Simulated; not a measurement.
## Ga2BSb3: rattling a relaxed structure

The structure comes from a generated guess, relaxed at this level; another structure or a mixture of phases may lie lower.

Theory: DFT PBE, scalar-relativistic, plane waves, PAW. Plane waves to 420 eV, a k mesh through Γ of 12×12×4 on the computed 6-atom cell and Gaussian smearing (0.10 eV); no spin polarisation.

The cell below (6 atoms, space group P3m1 (No. 156)) is relaxed within its symmetry.

```
Ga B Sb
1.0
     4.17068    0.00000    0.00000
    -2.08534    3.61191    0.00000
     0.00000    0.00000   10.33383
Ga B Sb
2 1 3
Direct
  0.00000 0.00000 0.98834
  0.66667 0.33333 0.34329
  0.33333 0.66667 0.66253
  0.00000 0.00000 0.72933
  0.33333 0.66667 0.44067
  0.66667 0.33333 0.08585
```

For the test a repeat of it with 12 atoms (edges 4.17, 7.22, 10.33 Å) was strained at random (σ = 1.5 % a component), the atoms were moved at random (σ = 0.05 Å), and all was relaxed again on a coarse 6×4×2 mesh (in the run’s order of axes) with 0.20 eV smearing, with no symmetry imposed.

These runs have no spin–orbit coupling, which can matter for Sb.

Question: Does it come back?

Answer: It returns, within 1 meV/atom of the unmoved cell on that mesh and with the same symmetry when read at 0.1 Å (Cm at 0.01 Å, so small strains and shifts remain). So it is stable against the distortions that fit this cell and that this random move excites. Modes that don't fit the cell aren't tested. Another cell of Ga2BSb3 relaxed alike, in I-4m2, lies 19 meV/atom lower, so this cell isn't the stable form at this level.

Wall time of the runs, where recorded: PBE single point (12 atoms), 45 s; PBE cell relaxation (3 runs, 6 to 12 atoms), 3.9 to 6.7 min each. They ran on one thread of Intel Xeon Platinum 8259CL (Skylake/Cascade Lake). Launch command: `dft run input.yaml --threads 1 --pin off --max-ram 2560MiB --backend cpu --events-out ev --progress --plain --runs-dir out`. The times give a sense of scale, and aren't a controlled comparison. The hosts were shared with other jobs. The program was a development build.
